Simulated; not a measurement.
All numbers below come from DFT PBE, scalar-relativistic, plane waves, PAW. Settings: cutoff 420 eV, Γ-centred meshes spaced at most about 0.3 Å⁻¹, and about 0.25 Å⁻¹ or finer for metals (2π included), Gaussian smearing. No spin polarisation.

All energies are static (0 K, no zero-point motion).

Compare these two cells of Sn2Ge3, each relaxed at this level.

A.

```
CELL_PARAMETERS angstrom
4.03415 0.00000 0.00000
-2.01707 3.49367 0.00000
0.00000 0.00000 8.66324
ATOMIC_POSITIONS crystal
Sn 0.66667 0.33333 0.81095
Sn 0.33333 0.66667 0.18905
Ge 0.66667 0.33333 0.42895
Ge 0.33333 0.66667 0.57105
Ge 0.00000 0.00000 0.00000
```

B.

```
CELL_PARAMETERS angstrom
0.00000 2.38311 10.88983
2.20290 0.00000 10.88983
2.20290 2.38311 0.00000
ATOMIC_POSITIONS crystal
Sn 0.68869 0.68869 0.31131
Sn 0.31131 0.31131 0.68869
Ge 0.91609 0.91609 0.08391
Ge 0.50000 0.50000 0.50000
Ge 0.08391 0.08391 0.91609
```

Task: Which form is favoured at zero pressure, and by what margin per atom?

Result: A is lower, by 50 meV/atom. A has space group P-3m1 (No. 164), 24.4 Å³/atom and no gap on its mesh; B has Sn and Ge ordered on fcc sites, space group Fmmm (No. 69), 22.9 Å³/atom and no gap. Counting Ge atoms around Sn (those within 1.25 times the shortest such distance or 1.15 times the sum of covalent radii; a plus sign parts nearer from farther groups; the shortest distance is added where it is long for a bond), A has Sn 3+4 and B has Sn 4 from 3.2 Å. The lower one is the more open, so pressure narrows the difference. Even the lower one lies +0.18 eV/atom against the reference forms of the elements (uncorrected), so neither is stable at this level. In A, around Sn lie 3 Ge at 2.85 Å, 3 Ge at 3.12 Å and 1 Ge at 3.31 Å; Ge on a site of symmetry 3m is surrounded by 3 Ge at 2.63 Å, 3 Sn at 3.12 Å and 1 Sn at 3.31 Å; Ge on a site of symmetry -3m is surrounded by 6 Sn at 2.85 Å. In B, Sn is surrounded by 4 Ge at 3.17–3.30 Å, 4 Sn at 3.25 Å and 4 Sn at 3.46–3.58 Å; around Ge on a site of symmetry mm2 lie 4 Ge at 2.86–3.00 Å, 4 Sn at 3.17–3.30 Å, 4 Ge at 3.25 Å and 1 Ge at 3.65 Å; Ge on a site of symmetry mmm is surrounded by 8 Ge at 2.86–3.00 Å and 4 Ge at 3.25 Å. Both come from invented guesses. The lowest form computed isn't among them: it has the tetradymite type, space group R-3m (No. 166), 23.7 Å³/atom and lies 20 meV/atom below the best shown.

Cells relaxed within their symmetry can be saddle points. Some structure types and database cells were kept out of the candidates from the start, so a known form may be missing.
